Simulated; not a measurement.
All numbers below come from DFT PBE, scalar-relativistic, plane waves, PAW. All cells share a 420 eV cutoff and Γ-centred k meshes spaced at most about 0.3 Å⁻¹ (about 0.25 or finer for metals, 2π included). No spin polarisation in the final relaxations.

All energies are static (0 K, no zero-point motion). All come from trial cells, and lower structures may exist.

Question: Which of these relaxed structures of BiH is the lowest in energy?
1.

```
Bi H
1.0
     5.50632    0.00000    0.00000
    -2.75316    4.76861    0.00000
     0.00000    0.00000    4.87449
Bi H
2 2
Direct
  0.33333 0.66667 0.99075
  0.66667 0.33333 0.00925
  0.33333 0.66667 0.36552
  0.66667 0.33333 0.63448
```

2.

```
Bi H
1.0
     4.71177    0.00000    0.00000
    -0.20081    4.71739    0.00000
    -0.07021   -0.02249    4.87857
Bi H
2 2
Direct
  0.27563 0.72354 0.99299
  0.72437 0.27646 0.00701
  0.27859 0.72800 0.36767
  0.72141 0.27200 0.63233
```

Answer: 2. It has space group P-1 (No. 2); the next, 1, with space group P-3m1 (No. 164), lies 18 meV/atom higher. Counting H atoms around Bi (those within 1.25 times the shortest such distance or 1.15 times the sum of covalent radii, 1.27 where that leaves under three), the lowest and the next both have Bi 1. Even the lowest lies +0.25 eV/atom against the elements.

Weakly bound directions are ill-defined at this level, which has no dispersion term (P-1, P-3m1), and this can change margins and order among such cells. These runs have no spin–orbit coupling, which can matter for Bi. With hydrogen, zero-point motion can shift such differences by 10 meV/atom or more. Cells relaxed within their symmetry can be saddle points. The P-1 cell of BiH came from shaking the P-3m1 one. Some candidate types were left out of the draw beforehand, so a known form may be missing.

Timing: of two of the runs behind this (PBE cell relaxation; inputs of 4 atoms), the shorter took 47 s of wall time and the longer 81 s, on one thread of Intel Xeon Platinum 8581C (Emerald Rapids). Launch command: `dft run input.yaml --threads 1 --pin off --max-ram 2560MiB --backend cpu --events-out ev --progress --plain --runs-dir out`. The hosts were shared, so the times are rough. The program was a development build.
